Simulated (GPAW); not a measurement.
# VAs (Pm-3m) in GPAW: notebook

Runs on VAs. Level: r2SCAN+U. Tasks: density of states.

Everything below comes from runs of GPAW 26.7.0. Logs are shortened: lines on timing, memory, paths and dates and some standing lists are left out, and cuts for length are marked. The log counts tension as positive stress, the text compression.

### Step 1. The crystal as given

The structure is cubic, space group Pm-3m (No. 221). Conventional cell: a = 3.068 Å, b = 3.068 Å, c = 3.068 Å, α = 90.00°, β = 90.00°, γ = 90.00°. Around V (site symmetry m-3m) lie 8 As at 2.66 Å. Around As (site symmetry m-3m) lie 8 V at 2.66 Å.

The cell was built by a generator and needn't be a form met in nature.

### Step 2. Density of states, r2SCAN+U, collinear spin, ferromagnetic start

Contents of run.py:

```python
import numpy as np
from ase import Atoms
from ase.dft.bandgap import bandgap
from ase.io import write
from ase.units import GPa
from gpaw import GPAW, PW

atoms = Atoms(['V', 'As'],
              cell=[[3.06811, 0.0, 0.0],
                    [0.0, 3.06811, 0.0],
                    [0.0, 0.0, 3.06811]],
              scaled_positions=[[0.0, 0.0, 0.0],
                                [0.5, 0.5, 0.5]],
              pbc=True)
atoms.set_initial_magnetic_moments([2.0, 0.0])

calc = GPAW(mode=PW(600),
            xc='MGGA_X_R2SCAN+MGGA_C_R2SCAN',
            kpts={'size': (7, 7, 7), 'gamma': True},
            occupations={'name': 'fermi-dirac', 'width': 0.05},
            setups={'V': ':d,5.0'},
            nbands=19,
            convergence={'density': 1e-05, 'energy': 1e-05},
            maxiter=150,
            txt='gpaw.txt')
atoms.calc = calc
energy = atoms.get_potential_energy()
forces = atoms.get_forces()
stress = atoms.get_stress()
calc.write('gs.gpw')
write('result.traj', atoms)
print(f'Energy: {energy:.6f} eV')
print('Forces (eV/A):')
print(forces.round(4))
print('Stress (GPa):', (stress / GPa).round(3))
print('Moments:', calc.get_magnetic_moments().round(3))
print('Fermi level:', round(calc.get_fermi_level(), 4), 'eV')
print(f'Gap: {bandgap(calc)[0]:.4f} eV, direct: {bandgap(calc, direct=True)[0]:.4f} eV')

dense = calc.fixed_density(kpts={'size': (10, 10, 10), 'gamma': True}, update_fermi_level=True,
                           nbands=28, convergence={'bands': 'CBM+6.0', 'eigenstates': 1e-6}, txt='dos.txt')
ef = dense.get_fermi_level()
dos = dense.dos(shift_fermi_level=False)
energies = np.linspace(ef - 14, ef + 6, 401)
spins = [0, 1]
columns = [energies] + [dos.raw_dos(energies, spin=s, width=0.1) for s in spins]
for symbol, l in [('As', 0), ('As', 1), ('As', 2), ('V', 0), ('V', 1), ('V', 2)]:
    for s in spins:
        columns.append(sum(dos.raw_pdos(energies, a=a.index, l=l, spin=s, width=0.1)
                           for a in atoms if a.symbol == symbol))
np.savetxt('dos.dat', np.array(columns).T, fmt='%.4f')
print('Fermi level on the dense mesh:', round(ef, 4), 'eV')
```

Potentials or basis: GPAW PAW data sets (gpaw-data 1.2.1), pw.

The run is started by

```sh
OMP_NUM_THREADS=1 python run.py
```

gpaw.txt:

```text
__  _  _
 | _ |_)|_||  |
 |__||  | ||/\| - 26.7.0

Input parameters:
  mode=PW(ecut=600.0),
  convergence={'density': 1e-05, 'energy': 1e-05},
  kpts=MonkhorstPack(size=(7, 7, 7), gamma=True),
  maxiter=150,
  nbands=19,
  occupations=Occupations(name='fermi-dirac', width=0.05),
  setups={'V': ':d,5.0'},
  xc=XC(name='MGGA_X_R2SCAN+MGGA_C_R2SCAN')

Diagonalizing LCAO Hamiltonian
Converting LCAO to pw mode
   .-------.
  /|       |
 * |       |
 | |  As   |
 | .-------.
 |/       /
 V-------*

Atoms  # Å, Bohr magnetons
|   | symbol |        x |        y |        z |    initial magnetic moments |
|---|--------|----------|----------|----------|-----------------------------|
| 0 |      V | 0.000000 | 0.000000 | 0.000000 | ( 0.0000,  0.0000,  2.0000) |
| 1 |     As | 1.534055 | 1.534055 | 1.534055 | ( 0.0000,  0.0000,  0.0000) |

Unit cell  # Å
| periodic |        x |        y |        z |  lengths |    angles |
|----------|----------|----------|----------|----------|-----------|
|      yes | 3.068110 | 0.000000 | 0.000000 | 3.068110 | 90.000000 |
|      yes | 0.000000 | 3.068110 | 0.000000 | 3.068110 | 90.000000 |
|      yes | 0.000000 | 0.000000 | 3.068110 | 3.068110 | 90.000000 |

Number of symmetries: 48
Symmetry operations  # r_c * U_cc + t_c -> r_c
|    | kind |            matrix            |
|----|------|------------------------------|
|  0 |  E   |  1, 0, 0,  0, 1, 0,  0, 0, 1 |
|  1 |  σ   |  1, 0, 0,  0, 1, 0,  0, 0,-1 |
|  2 |  σ   |  1, 0, 0,  0, 0, 1,  0, 1, 0 |
|  3 |  C4  |  1, 0, 0,  0, 0, 1,  0,-1, 0 |
|  4 |  C4  |  1, 0, 0,  0, 0,-1,  0, 1, 0 |
|  5 |  σ   |  1, 0, 0,  0, 0,-1,  0,-1, 0 |
|  6 |  σ   |  1, 0, 0,  0,-1, 0,  0, 0, 1 |
|  7 |  C2  |  1, 0, 0,  0,-1, 0,  0, 0,-1 |
|  8 |  σ   |  0, 1, 0,  1, 0, 0,  0, 0, 1 |
|  9 |  C2  |  0, 1, 0,  1, 0, 0,  0, 0,-1 |
| 10 |  C3  |  0, 1, 0,  0, 0, 1,  1, 0, 0 |
| 11 |  S6  |  0, 1, 0,  0, 0, 1, -1, 0, 0 |
| 12 |  S6  |  0, 1, 0,  0, 0,-1,  1, 0, 0 |
| 13 |  C3  |  0, 1, 0,  0, 0,-1, -1, 0, 0 |
| 14 |  C4  |  0, 1, 0, -1, 0, 0,  0, 0, 1 |
| 15 |  S4  |  0, 1, 0, -1, 0, 0,  0, 0,-1 |
| 16 |  C3  |  0, 0, 1,  1, 0, 0,  0, 1, 0 |
| 17 |  S6  |  0, 0, 1,  1, 0, 0,  0,-1, 0 |
| 18 |  σ   |  0, 0, 1,  0, 1, 0,  1, 0, 0 |
| 19 |  C4  |  0, 0, 1,  0, 1, 0, -1, 0, 0 |
| 20 |  C2  |  0, 0, 1,  0,-1, 0,  1, 0, 0 |
| 21 |  S4  |  0, 0, 1,  0,-1, 0, -1, 0, 0 |
| 22 |  S6  |  0, 0, 1, -1, 0, 0,  0, 1, 0 |
| 23 |  C3  |  0, 0, 1, -1, 0, 0,  0,-1, 0 |
| 24 |  S6  |  0, 0,-1,  1, 0, 0,  0, 1, 0 |
| 25 |  C3  |  0, 0,-1,  1, 0, 0,  0,-1, 0 |
| 26 |  C4  |  0, 0,-1,  0, 1, 0,  1, 0, 0 |
| 27 |  σ   |  0, 0,-1,  0, 1, 0, -1, 0, 0 |
| 28 |  S4  |  0, 0,-1,  0,-1, 0,  1, 0, 0 |
| 29 |  C2  |  0, 0,-1,  0,-1, 0, -1, 0, 0 |
| 30 |  C3  |  0, 0,-1, -1, 0, 0,  0, 1, 0 |
| 31 |  S6  |  0, 0,-1, -1, 0, 0,  0,-1, 0 |
| 32 |  C4  |  0,-1, 0,  1, 0, 0,  0, 0, 1 |
| 33 |  S4  |  0,-1, 0,  1, 0, 0,  0, 0,-1 |
| 34 |  S6  |  0,-1, 0,  0, 0, 1,  1, 0, 0 |
| 35 |  C3  |  0,-1, 0,  0, 0, 1, -1, 0, 0 |
| 36 |  C3  |  0,-1, 0,  0, 0,-1,  1, 0, 0 |
[... 113 lines left out ...]
eigensolver:
  PPCG
  Converge bands: occupied
  niter=2

density mixing:
  MSR1-Mixer
  Pratt-step length: 0.05
  Maximum mixing coefficient: 0.75
  Old densities: 10
  SVD Regularization: 0.005
  Good broyden scale: 1.0
  Trust region scale: 1.0
  Backstep threshold: 4.0
  History deletion threshold: 6.0
  Fourier metric: weight=20.0, sigma=0.015

occupation numbers:
  Fermi-Dirac:
    width: 0.0500  # eV

poisson solver:
  ecut: 4800.0  # eV

xc functional:
  name: MGGA_X_R2SCAN+MGGA_C_R2SCAN with 2 nearest neighbor stencil

convergence criteria:
- Maximum integral of absolute [dens]ity change: 1e-05 electrons / valence electron
- Maximum [total energy] change in last 3 cyles: 1e-05 eV / valence electron
- Maximum integral of absolute [eigenst]ate change: 4e-08 eV^2 / valence electron
maximum number of iterations: 150

SCF iterations
|iter     | |      energy | eigst |  dens |  magmom |
|---------|-|-------------|-------|-------|---------|
|iter:   1| |  -25.147611 | +0.37 |       |  +2.0039|
|iter:   2| |  -22.116374 | -1.48 | -1.15 |  +2.0235|
|iter:   3| |  -22.565995 | -1.82 | -1.18 |  +2.2535|
|iter:   4| |  -22.935186 | -1.98 | -1.26 |  +2.6250|
|iter:   5| |  -23.149012 | -2.24 | -1.42 |  +2.9522|
|iter:   6| |  -23.197490 | -2.73 | -1.61 |  +2.9822|
|iter:   7| |  -23.229629 | -2.70 | -1.81 |  +2.9245|
|iter:   8| |  -23.232419 | -3.68 | -2.53 |  +2.9267|
|iter:   9| |  -23.234017 | -3.67 | -2.81 |  +2.9464|
|iter:  10| |  -23.234044 | -5.59 | -3.52 |  +2.9460|
|iter:  11| |  -23.234052c| -6.19 | -3.84 |  +2.9467|
|iter:  12| |  -23.234054c| -7.24 | -4.23 |  +2.9467|
|iter:  13| |  -23.234054c| -7.45c| -4.61 |  +2.9469|
|iter:  14| |  -23.234054c| -8.18c| -5.29c|  +2.9469|

Converged in 14 steps
Energy contributions relative to reference atoms: (reference = -87323.469162)

Energy contributions:
  Kinetic:          35.602380
  Coulomb:         -26.770598
  Zero:             -0.079450
  External:          0.000000
  Xc:              -31.984107
  Entropy:          -0.004558
  Spinorbit:         0.000000
  ----------------------------
  Free energy:     -23.236334
  Extrapolated:    -23.234054

dipole moment: (-7.188818, -7.188818, -7.188818)  # |e|*Ang

Total magnetic moment: (0.000000, 0.000000, 2.946877)

Local magnetic moments
|        x |        y |         z |
|----------|----------|-----------|
| 0.000000 | 0.000000 |  2.747615 |  # V    0
| 0.000000 | 0.000000 | -0.205675 |  # As   1

Fermi level: 11.061
Eigenvalues  # (at kpt = [0.000, 0.000, 0.000])
| band index |      eig [eV] | occ [0-1] |      eig [eV] | occ [0-1] |
|------------|---------------|-----------|---------------|-----------|
|          0 |       -56.493 |     1.000 |       -53.094 |     1.000 |
|          1 |       -29.317 |     1.000 |       -25.860 |     1.000 |
|          2 |       -29.317 |     1.000 |       -25.860 |     1.000 |
|          3 |       -29.317 |     1.000 |       -25.860 |     1.000 |
|          4 |        -4.351 |     1.000 |        -4.482 |     1.000 |
|          5 |         8.619 |     1.000 |        11.324 |     0.005 |
|          6 |         8.619 |     1.000 |        11.324 |     0.005 |
|          7 |         8.619 |     1.000 |        11.324 |     0.005 |
|          8 |         8.927 |     1.000 |        11.913 |     0.000 |
|          9 |         8.927 |     1.000 |        11.913 |     0.000 |
|         10 |        11.405 |     0.001 |        16.973 |     0.000 |
|         11 |        11.405 |     0.001 |        16.973 |     0.000 |
|         12 |        11.405 |     0.001 |        16.973 |     0.000 |
|         13 |        17.088 |     0.000 |        19.196 |     0.000 |
|         14 |        20.671 |     0.000 |        21.958 |     0.000 |
|        ... |               |           |               |           |
|         18 |        31.163 |     0.000 |        32.023 |     0.000 |

No gap
No difference between direct/indirect transitions

Forces  # eV/Ang
|        x |        y |       z |
|----------|----------|---------|
| -0.00000 | -0.00000 | 0.00000 |  # V    0
|  0.00000 |  0.00000 | 0.00000 |  # As   1

Stress tensor  # eV/Ang^3
|         x |         y |         z |
|-----------|-----------|-----------|
| -0.196113 |  0.000000 |  0.000000 |
|  0.000000 | -0.196113 |  0.000000 |
|  0.000000 |  0.000000 | -0.196113 |

# Writing to gs.gpw (mode='')
```

stdout:

```text
Energy: -23.234054 eV
Forces (eV/A):
[[-0. -0.  0.]
 [ 0.  0.  0.]]
Stress (GPa): [-31.421 -31.421 -31.421   0.      0.      0.   ]
Moments: [ 2.748 -0.206]
Fermi level: 11.0606 eV
Gap: 0.0000 eV, direct: 0.0000 eV
Fermi level on the dense mesh: 11.0004 eV
```

Run time: 2.1 min. Hardware: 1 thread of Arm Neoverse V1, shared host; peak memory 0.33 GiB.

Results:

```
Free energy                          : -23.2363 eV
Pressure                             : 31.4 GPa
Band gap on the k mesh               : none (metal or under the smearing width)
Net moment                           : 2.95 μB per cell
Site moments                         : V +2.75; As -0.21 μB
Density of states at the Fermi level : 0.65 states/eV per cell
```

States per cell in windows of 1 eV (zero at the Fermi level; states under -8 eV left out):
```csv
from (eV),up,down
-8.0,0.25,0.11
-7.0,0.68,0.27
-6.0,0.48,0.62
-5.0,0.49,0.38
-4.0,0.94,0.19
-3.0,1.09,0.33
-2.0,0.92,0.31
-1.0,0.54,0.36
0.0,0.41,0.39
1.0,0.28,0.25
2.0,1.40,0.68
3.0,0.44,0.54
4.0,0.32,0.73
```

Caveat: the pressure on the cell as given is tens of GPa; the PAW data sets were made with another functional, which shifts forces and pressure a little; the U is typed as a test and isn't derived for this compound.

### Step 3. Density of states, r2SCAN+U, collinear spin, ferromagnetic start

Changes to run.py since step 2:

```diff
@@ -20,3 +20,3 @@
             occupations={'name': 'fermi-dirac', 'width': 0.05},
-            setups={'V': ':d,5.0'},
+            setups={'V': ':d,6.0'},
             nbands=19,
```

Potentials or basis: GPAW PAW data sets (gpaw-data 1.2.1), pw.

The run is started by

```sh
OMP_NUM_THREADS=1 python run.py
```

gpaw.txt:

```text
__  _  _
 | _ |_)|_||  |
 |__||  | ||/\| - 26.7.0

Input parameters:
  mode=PW(ecut=600.0),
  convergence={'density': 1e-05, 'energy': 1e-05},
  kpts=MonkhorstPack(size=(7, 7, 7), gamma=True),
  maxiter=150,
  nbands=19,
  occupations=Occupations(name='fermi-dirac', width=0.05),
  setups={'V': ':d,6.0'},
  xc=XC(name='MGGA_X_R2SCAN+MGGA_C_R2SCAN')

Diagonalizing LCAO Hamiltonian
Converting LCAO to pw mode
   .-------.
  /|       |
 * |       |
 | |  As   |
 | .-------.
 |/       /
 V-------*

Atoms  # Å, Bohr magnetons
|   | symbol |        x |        y |        z |    initial magnetic moments |
|---|--------|----------|----------|----------|-----------------------------|
| 0 |      V | 0.000000 | 0.000000 | 0.000000 | ( 0.0000,  0.0000,  2.0000) |
| 1 |     As | 1.534055 | 1.534055 | 1.534055 | ( 0.0000,  0.0000,  0.0000) |

Unit cell  # Å
| periodic |        x |        y |        z |  lengths |    angles |
|----------|----------|----------|----------|----------|-----------|
|      yes | 3.068110 | 0.000000 | 0.000000 | 3.068110 | 90.000000 |
|      yes | 0.000000 | 3.068110 | 0.000000 | 3.068110 | 90.000000 |
|      yes | 0.000000 | 0.000000 | 3.068110 | 3.068110 | 90.000000 |

Number of symmetries: 48
Symmetry operations  # r_c * U_cc + t_c -> r_c
|    | kind |            matrix            |
|----|------|------------------------------|
|  0 |  E   |  1, 0, 0,  0, 1, 0,  0, 0, 1 |
|  1 |  σ   |  1, 0, 0,  0, 1, 0,  0, 0,-1 |
|  2 |  σ   |  1, 0, 0,  0, 0, 1,  0, 1, 0 |
|  3 |  C4  |  1, 0, 0,  0, 0, 1,  0,-1, 0 |
|  4 |  C4  |  1, 0, 0,  0, 0,-1,  0, 1, 0 |
|  5 |  σ   |  1, 0, 0,  0, 0,-1,  0,-1, 0 |
|  6 |  σ   |  1, 0, 0,  0,-1, 0,  0, 0, 1 |
|  7 |  C2  |  1, 0, 0,  0,-1, 0,  0, 0,-1 |
|  8 |  σ   |  0, 1, 0,  1, 0, 0,  0, 0, 1 |
|  9 |  C2  |  0, 1, 0,  1, 0, 0,  0, 0,-1 |
| 10 |  C3  |  0, 1, 0,  0, 0, 1,  1, 0, 0 |
| 11 |  S6  |  0, 1, 0,  0, 0, 1, -1, 0, 0 |
| 12 |  S6  |  0, 1, 0,  0, 0,-1,  1, 0, 0 |
| 13 |  C3  |  0, 1, 0,  0, 0,-1, -1, 0, 0 |
| 14 |  C4  |  0, 1, 0, -1, 0, 0,  0, 0, 1 |
| 15 |  S4  |  0, 1, 0, -1, 0, 0,  0, 0,-1 |
| 16 |  C3  |  0, 0, 1,  1, 0, 0,  0, 1, 0 |
| 17 |  S6  |  0, 0, 1,  1, 0, 0,  0,-1, 0 |
| 18 |  σ   |  0, 0, 1,  0, 1, 0,  1, 0, 0 |
[... 160 lines left out ...]
- Maximum [total energy] change in last 3 cyles: 1e-05 eV / valence electron
- Maximum integral of absolute [eigenst]ate change: 4e-08 eV^2 / valence electron
maximum number of iterations: 150

SCF iterations
|iter     | |      energy | eigst |  dens |  magmom |
|---------|-|-------------|-------|-------|---------|
|iter:   1| |  -24.349100 | +0.37 |       |  +2.0039|
|iter:   2| |  -21.315758 | -1.48 | -1.12 |  +2.0267|
|iter:   3| |  -21.980535 | -1.68 | -1.15 |  +2.3258|
|iter:   4| |  -22.391767 | -1.87 | -1.18 |  +2.8107|
|iter:   5| |  -22.650315 | -2.19 | -1.39 |  +3.1066|
|iter:   6| |  -22.741607 | -2.54 | -1.53 |  +3.0539|
|iter:   7| |  -22.796990 | -2.56 | -1.83 |  +3.0120|
|iter:   8| |  -22.800071 | -3.53 | -2.24 |  +2.9912|
|iter:   9| |  -22.804988 | -3.46 | -2.66 |  +2.9951|
|iter:  10| |  -22.805316 | -4.28 | -3.07 |  +2.9882|
|iter:  11| |  -22.805219 | -5.15 | -3.46 |  +2.9891|
|iter:  12| |  -22.805249c| -6.30 | -3.88 |  +2.9879|
|iter:  13| |  -22.805262c| -7.09 | -4.55 |  +2.9880|
|iter:  14| |  -22.805263c| -8.02c| -5.07c|  +2.9880|

Converged in 14 steps
Energy contributions relative to reference atoms: (reference = -87323.469162)

Energy contributions:
  Kinetic:          40.072654
  Coulomb:         -30.081262
  Zero:             -0.098364
  External:          0.000000
  Xc:              -32.694244
  Entropy:          -0.008094
  Spinorbit:         0.000000
  ----------------------------
  Free energy:     -22.809309
  Extrapolated:    -22.805263

dipole moment: (-7.166602, -7.166602, -7.166602)  # |e|*Ang

Total magnetic moment: (0.000000, 0.000000, 2.987999)

Local magnetic moments
|        x |        y |         z |
|----------|----------|-----------|
| 0.000000 | 0.000000 |  2.799027 |  # V    0
| 0.000000 | 0.000000 | -0.199432 |  # As   1

Fermi level: 11.090
Eigenvalues  # (at kpt = [0.000, 0.000, 0.000])
| band index |      eig [eV] | occ [0-1] |      eig [eV] | occ [0-1] |
|------------|---------------|-----------|---------------|-----------|
|          0 |       -56.313 |     1.000 |       -52.884 |     1.000 |
|          1 |       -29.158 |     1.000 |       -25.663 |     1.000 |
|          2 |       -29.158 |     1.000 |       -25.663 |     1.000 |
|          3 |       -29.158 |     1.000 |       -25.663 |     1.000 |
|          4 |        -4.340 |     1.000 |        -4.472 |     1.000 |
|          5 |         7.941 |     1.000 |        11.339 |     0.007 |
|          6 |         7.941 |     1.000 |        11.339 |     0.007 |
|          7 |         7.941 |     1.000 |        11.339 |     0.007 |
|          8 |         9.373 |     1.000 |        12.175 |     0.000 |
|          9 |         9.373 |     1.000 |        12.175 |     0.000 |
|         10 |        11.420 |     0.001 |        17.648 |     0.000 |
|         11 |        11.420 |     0.001 |        17.648 |     0.000 |
|         12 |        11.420 |     0.001 |        17.648 |     0.000 |
|         13 |        17.106 |     0.000 |        19.224 |     0.000 |
|         14 |        20.982 |     0.000 |        22.282 |     0.000 |
|        ... |               |           |               |           |
|         18 |        31.012 |     0.000 |        32.158 |     0.000 |

No gap
No difference between direct/indirect transitions

Forces  # eV/Ang
|        x |        y |        z |
|----------|----------|----------|
| -0.00000 | -0.00000 | -0.00000 |  # V    0
|  0.00000 | -0.00000 |  0.00000 |  # As   1

Stress tensor  # eV/Ang^3
|         x |         y |         z |
|-----------|-----------|-----------|
| -0.229448 |  0.000000 |  0.000000 |
|  0.000000 | -0.229448 |  0.000000 |
|  0.000000 |  0.000000 | -0.229448 |

# Writing to gs.gpw (mode='')
```

Run time: 2.1 min. Hardware: 1 thread of Arm Neoverse V1, shared host; peak memory 0.33 GiB.

What came out:

* Free energy: -22.8093 eV
* Pressure: 36.8 GPa
* Band gap on the k mesh: none (metal or under the smearing width)
* Net moment: 2.99 μB per cell
* Site moments: V +2.80; As -0.20 μB
* Density of states at the Fermi level: 0.78 states/eV per cell

States per cell in windows of 0.5 eV (zero at the Fermi level; states under -8 eV left out):
| from (eV) | up | down |
| --- | --- | --- |
| -8.0 | 0.11 | 0.03 |
| -7.5 | 0.28 | 0.09 |
| -7.0 | 0.35 | 0.12 |
| -6.5 | 0.38 | 0.16 |
| -6.0 | 0.22 | 0.28 |
| -5.5 | 0.25 | 0.32 |
| -5.0 | 0.30 | 0.13 |
| -4.5 | 0.58 | 0.25 |
| -4.0 | 0.52 | 0.07 |
| -3.5 | 0.64 | 0.13 |
| -3.0 | 0.25 | 0.24 |
| -2.5 | 0.16 | 0.09 |
| -2.0 | 0.44 | 0.06 |
| -1.5 | 0.26 | 0.24 |
| -1.0 | 0.40 | 0.19 |
| -0.5 | 0.27 | 0.16 |
| 0.0 | 0.24 | 0.24 |
| 0.5 | 0.19 | 0.14 |
| 1.0 | 0.10 | 0.13 |
| 1.5 | 0.19 | 0.10 |
| 2.0 | 0.37 | 0.19 |
| 2.5 | 0.50 | 0.34 |
| 3.0 | 0.82 | 0.34 |
| 3.5 | 0.14 | 0.19 |
| 4.0 | 0.06 | 0.32 |
| 4.5 | 0.16 | 0.33 |

Caveat: the pressure on the cell as given is tens of GPa; the PAW data sets were made with another functional, which shifts forces and pressure a little; the U is typed as a test and isn't derived for this compound.

[end of part 1 of 2]
